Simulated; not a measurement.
# ¹⁷O NMR of the central transition in TaNO at a changed volume

Cell: a structure deposited in the COD, relaxed with PBE at fixed cell and then changed (volume scaled by 0.96, ions relaxed).

```cif
data_structure
_symmetry_space_group_name_H-M 'P 1'
_symmetry_Int_Tables_number 1
_cell_length_a 4.9226
_cell_length_b 4.9817
_cell_length_c 5.1297
_cell_angle_alpha 90.000
_cell_angle_beta 99.800
_cell_angle_gamma 90.000
_cell_volume 123.96
loop_
_atom_site_label
_atom_site_type_symbol
_atom_site_fract_x
_atom_site_fract_y
_atom_site_fract_z
_atom_site_occupancy
Ta1 Ta 0.29452 0.04573 0.21526 1
Ta2 Ta 0.70548 0.54573 0.28474 1
Ta3 Ta 0.70548 0.95427 0.78474 1
Ta4 Ta 0.29452 0.45427 0.71526 1
N5 N 0.43800 0.75613 0.48208 1
N6 N 0.56200 0.25613 0.01792 1
N7 N 0.56200 0.24387 0.51792 1
N8 N 0.43800 0.74387 0.98208 1
O9 O 0.06310 0.32867 0.34300 1
O10 O 0.93690 0.82867 0.15700 1
O11 O 0.93690 0.67133 0.65700 1
O12 O 0.06310 0.17133 0.84300 1
```

Atoms are numbered from 1 in the order listed; like atoms form one site, named after its first atom.

The numbers come from a DFT calculation (PBE, plane waves and PAW, scalar-relativistic, 420 eV cutoff, Γ-centred 6×6×6 k-points, Fermi–Dirac smearing 0.02 eV).

¹⁷O has I = 5/2 and Q = -25.58 mb (Pyykkö 2018); at 35.2 T its Larmor frequency is ν₀ = 203.3 MHz. Only the quadrupole interaction is simulated: positions count from each site's isotropic chemical shift, and J coupling is left out, as are shift anisotropy and dipolar coupling, which fast spinning averages.

Problem. What does the ¹⁷O spectrum (fast magic-angle spinning) show for each site?

Solution. 

```csv
site,first shell,C_Q (MHz),η,P_Q (MHz),δ_QIS (ppm),breadth (kHz)
O,3 Ta at 1.99–2.14 Å,1.68,0.81,1.86,-0.501,0.231
```

δ_QIS = −(ν_Q²/30ν₀²)[I(I+1) − 3/4](1 + η²/3) × 10⁶ ppm with ν_Q = 3|C_Q|/[2I(2I−1)]; it falls as 1/B₀² in ppm, and the breadth as 1/B₀ in kHz.

Without spin–orbit coupling the gradients at and beside Ta can be off by some per cent, at some sites by more. At this changed cell the PBE pressure is 15 GPa.

Cost: the run behind this (12 atoms in its input) took 45 s (wall time) on 4 threads of Arm Neoverse V1, with a peak memory of 0.86 GiB. The command was `dft run input.yaml --threads 4 --pin off --max-ram 8192MiB --backend cpu --events-out ev --progress --plain --runs-dir out`. The host was shared with other jobs. The program was a development build.
